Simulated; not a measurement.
Crystal: SnS.

```
CELL_PARAMETERS angstrom
1.85431 -2.65031 0.00000
1.85431 2.65031 0.00000
0.00000 0.00000 5.19418
ATOMIC_POSITIONS crystal
Sn 0.00000 0.00000 0.00000
S 0.50000 0.50000 0.50000
```

The cell was built by a generator and needn't be a form met in nature.

- Program: an electronic-structure code
- Task: relaxation of cell and atoms
- Functional: BLYP
- Dispersion: D3(BJ)
- Potentials or basis: built-in PAW
- Cutoff: 420 eV (not typed: the program's choice for these potentials)
- k mesh: 9 × 9 × 5
- Occupations: fermi-dirac, width 0.05 eV
- Spin: no spin polarisation

At the start: volume 25.53 Å³/atom.

Question: Where does the relaxation end?

Answer: It ends after 14 steps and the volume is 22.96 Å³/atom (-10.1 %); space group Cmmm (No. 65, to 0.05 Å).

The path:
```tsv
step	energy change (eV)	largest force (eV/Å)	volume (Å³)
1	0.0000	0.0000	51.05
2	-0.1753	0.0000	47.68
3	-0.3136	0.0000	45.34
4	-0.5101	0.0000	44.36
5	-0.7389	0.0000	43.69
6	-0.9161	0.0000	43.95
7	-1.0002	0.0000	45.88
8	-1.0236	0.0000	46.88
9	-1.0268	0.0000	46.31
10	-1.0278	0.0000	46.05
11	-1.0279	0.0000	45.91
12	-1.0309	0.0000	45.91
13	-1.0311	0.0000	45.91
14	-1.0311	0.0000	45.91
```

Final structure:
```xyz
2
Lattice="2.1752 -2.8501 0.0000 2.1752 2.8501 0.0000 0.0000 0.0000 3.7030" Properties=species:S:1:pos:R:3 pbc="T T T"
Sn    0.0000    0.0000    0.0000
S     2.1752    0.0000    1.8515
```

Caveat: the plane-wave basis is chosen anew once the cell has moved, so the energies of steps on either side of that aren't comparable; pairwise dispersion overbinds metals, which lowers pressure and volume; the PAW data sets come from PBE, with cores solved anew for the run's functional, which leaves a small shift of forces and pressure.

The BLYP+D3(BJ) cell relaxation behind this (2 atoms in its input) took 30 s of wall time on 2 threads of Intel Xeon Platinum 8259CL (Skylake/Cascade Lake), with a peak memory of 0.51 GiB. Command: `dft run input.yaml --threads 2 --pin off --max-ram 5632MiB --backend cpu --events-out ev --progress --plain --runs-dir out`. The host was shared, and the program was a development build.
